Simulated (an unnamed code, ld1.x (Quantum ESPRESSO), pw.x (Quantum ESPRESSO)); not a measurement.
Equation-of-state test of one ultrasoft potential (Mo (Z = 42))

| Item | Value |
| --- | --- |
| Element | Mo |
| Generator | ld1.x (Quantum ESPRESSO) 7.5 |
| Type | ultrasoft |
| Functional | PBE |
| Relativity | scalar-relativistic |
| Frozen core | [Ar] 3d10 4s2 |
| Valence charge | 12 |
| Reference configuration | 4p6 4d5 5s1 5p0 |
| Partial waves | 5s (bound): rcut 2.35, rcutus 2.95 bohr; 5s channel at 1.4 Ry: rcut 2.35, rcutus 2.95 bohr; 4p (bound): rcut 1.65, rcutus 1.75 bohr; 5p (bound, empty): rcut 1.65, rcutus 1.75 bohr; 4d (bound): rcut 2.45, rcutus 2.80 bohr; 4d channel at 2.35 Ry: rcut 2.45, rcutus 2.80 bohr |
| Local potential | all-electron potential smoothed inside 2.40 bohr (lloc = -2) |
| Core correction | Bessel-smoothed model core, default radius (core density twice the valence density) |
| Augmentation charge | PSQ, inside the norm-conserving radii |

Atomic tests: cutoffs needed: 25 Ry and 45 Ry (the cutoffs (Ry, on a coarse ladder) from which the occupation-weighted sum of valence levels, in a spherical-Bessel basis at the reference potential, stays within 10 and 1 mRy of its value at 400 Ry); ghost test: no extra level below or beside the all-electron valence levels (s, p, d, f tested) (spherical-Bessel basis up to 400 Ry, 20 bohr box); largest excitation error: -232 meV (all-electron minus pseudo) for 4p6 4d2 5s0 5p0, out of 7 test configurations.

Crystal test: diamond Mo in pw.x 7.5, no spin, 8³ k-points, Fermi–Dirac smearing 0.01 Ry, cutoffs 55/440 Ry. The reference is all-electron LAPW (unnamed code) with the same functional, mesh and smearing; V0 and B0 come from Birch–Murnaghan fits to the pressures at five volumes. Errors are pseudo minus all-electron; Δ is the rms difference of the E(V) curves that follow from these fits, minima aligned, over ±6 % about the mean V0. Mesh and smearing are coarse, so the numbers serve the comparison and aren't converged zero-temperature values; the lattice is a test structure that the element need not adopt.

All-electron: a0 = 5.694 Å (V0 = 23.08 Å³/atom), B0 = 104.7 GPa.

Task: How far does the potential miss the all-electron equation of state?

Result: mean pressure error (GPa): +6.54. The pressure does not cross zero within the volumes sampled, so no fit is given. The largest radius (2.95 bohr) exceeds half the bond length (2.33 bohr), so the spheres overlap, which is one possible source of error among others. This is a poor potential for the solid.

```
V (Å³/atom)  P all-electron (GPa)  P pseudo (GPa)
     21.928                  5.94           13.91
     22.505                  2.77            9.93
     23.082                 -0.01            6.42
     23.659                 -2.47            3.36
     24.236                 -4.64            0.65
```

Task: At the middle volume, how do free energy and pressure move when the wave cutoff is lowered (ecutrho held at 440 Ry)?

Result:

| cutoff (Ry) | shift of F (meV/atom) | shift of P (GPa) |
| --- | --- | --- |
| 25 | +235.7 | -7.05 |
| 33 | +61.8 | -0.88 |
| 44 | +7.6 | -0.44 |

Input at the middle volume:

```
&control
  calculation='scf', prefix='x', pseudo_dir='./', outdir='./tmp', tstress=.true., disk_io='none'
/
&system
  ibrav=0, nat=2, ntyp=1, ecutwfc=55, ecutrho=440, nbnd=21,
  occupations='smearing', smearing='fd', degauss=0.01
/
&electrons
  conv_thr=1e-09, mixing_beta=0.4, electron_maxstep=70
/
ATOMIC_SPECIES
Mo 1.0 Mo.UPF
CELL_PARAMETERS angstrom
  0.00000000 2.84724264 2.84724264
  2.84724264 0.00000000 2.84724264
  2.84724264 2.84724264 0.00000000
ATOMIC_POSITIONS crystal
Mo 0.0000 0.0000 0.0000
Mo 0.2500 0.2500 0.2500
K_POINTS automatic
8 8 8 0 0 0
```

```bash
pw.x < Mo.scf.in > Mo.scf.out
```

Lines of the output:

```
Message from routine setup:
     using ibrav=0 with symmetry is DISCOURAGED, use correct ibrav instead
     lattice parameter (alat)  =       7.6092  a.u.
     unit-cell volume          =     311.5301 (a.u.)^3
     number of electrons       =        24.00
     number of Kohn-Sham states=           21
     kinetic-energy cutoff     =      55.0000  Ry
     charge density cutoff     =     440.0000  Ry
     scf convergence threshold =      1.0E-09
     Exchange-correlation= PBE
     number of k points=    29  Fermi-Dirac smearing, width (Ry)=  0.0100
     iteration #  1     ecut=    55.00 Ry     beta= 0.40
     total energy              =    -281.83322848 Ry
     estimated scf accuracy    <       0.08547871 Ry
     iteration #  2     ecut=    55.00 Ry     beta= 0.40
     total energy              =    -281.84129450 Ry
     estimated scf accuracy    <       0.01510364 Ry
     iteration #  3     ecut=    55.00 Ry     beta= 0.40
     total energy              =    -281.84123888 Ry
     estimated scf accuracy    <       0.00310753 Ry
     iteration #  4     ecut=    55.00 Ry     beta= 0.40
     total energy              =    -281.84150833 Ry
     estimated scf accuracy    <       0.00004633 Ry
     iteration #  5     ecut=    55.00 Ry     beta= 0.40
     total energy              =    -281.84157439 Ry
     estimated scf accuracy    <       0.00001656 Ry
     iteration #  6     ecut=    55.00 Ry     beta= 0.40
     total energy              =    -281.84156596 Ry
     estimated scf accuracy    <       0.00002191 Ry
     iteration #  7     ecut=    55.00 Ry     beta= 0.40
     total energy              =    -281.84156870 Ry
     estimated scf accuracy    <       0.00000060 Ry
     iteration #  8     ecut=    55.00 Ry     beta= 0.40
     total energy              =    -281.84156874 Ry
     estimated scf accuracy    <       0.00000023 Ry
     iteration #  9     ecut=    55.00 Ry     beta= 0.40
     total energy              =    -281.84156874 Ry
     estimated scf accuracy    <       0.00000005 Ry
     iteration # 10     ecut=    55.00 Ry     beta= 0.40
     total energy              =    -281.84156875 Ry
     estimated scf accuracy    <          6.8E-09 Ry
     iteration # 11     ecut=    55.00 Ry     beta= 0.40
     the Fermi energy is    11.6379 ev
!    total energy              =    -281.84156875 Ry
     estimated scf accuracy    <          3.6E-10 Ry
     smearing contrib. (-TS)   =      -0.01286451 Ry
     The total energy is F=E-TS. E is the sum of the following terms:
     one-electron contribution =     -56.11360634 Ry
     hartree contribution      =      41.20196363 Ry
     xc contribution           =    -122.74874080 Ry
     ewald contribution        =    -144.16832073 Ry
     convergence has been achieved in  11 iterations
          total   stress  (Ry/bohr**3)                   (kbar)     P=       64.22
     Message from routine punch:
     Nothing written, as per user request (disk_io='none')
```

The run at the middle volume (29 k-points, 11 iterations) took about 32 s on one core of a shared host (Neoverse-V1, 32 threads, 247 GiB, load 11).
